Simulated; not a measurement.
# Au — electric field gradients

The cell is a structure deposited in the COD, its atoms then relaxed with PBE in this cell.

```
Au
1.0
     2.90000    0.00000    0.00000
    -1.45000    2.51147    0.00000
     0.00000    0.00000    4.88000
Au
2
Direct
  0.33333 0.66667 0.75000
  0.66667 0.33333 0.25000
```

Atoms are numbered from 1 in the order listed; like atoms form one site, named after its first atom.

Level of theory: DFT, PBEsol, plane waves and PAW, scalar-relativistic, 420 eV cutoff, Γ-centred 18×18×10 k-points, Fermi–Dirac smearing 0.05 eV.

V_zz is the principal component of the electric field gradient with the largest magnitude, η = (V_xx − V_yy)/V_zz and C_Q = eQV_zz/h.

¹⁹⁷Au: I = 3/2, Q = 547.0 mb. Nuclear quadrupole moments: year-2017 set (Pyykkö).

| site | atoms (order as listed) | first shell | V_xx, V_yy, V_zz (10²¹ V/m²) | η | C_Q (MHz) |
| --- | --- | --- | --- | --- | --- |
| Au | 1, 2 | 12 Au at 2.90–2.96 Å | -0.57, -0.57, 1.15 | 0.00 | 15.2 |

An axis of threefold or higher order runs through Au, so V_zz lies along it and η is zero.

At this cell the PBEsol pressure is -6 GPa, so with PBEsol the cell would shrink if it were relaxed. With no gap above 0.1 eV, as in a metal, the gradients can converge slowly in k. Spin–orbit coupling is left out, which by the program's warning shifts gradients at and beside heavy atoms such as Au by some per cent, and by up to a factor of two.

The run behind this (2 atoms in its input) took 13 s of wall time on one thread of Arm Neoverse V1, with a peak memory of 0.45 GiB. The command was `dft run input.yaml --threads 1 --pin off --max-ram 3072MiB --backend cpu --events-out ev --progress --plain --runs-dir out`. The host was shared with other jobs. The program was a development build.
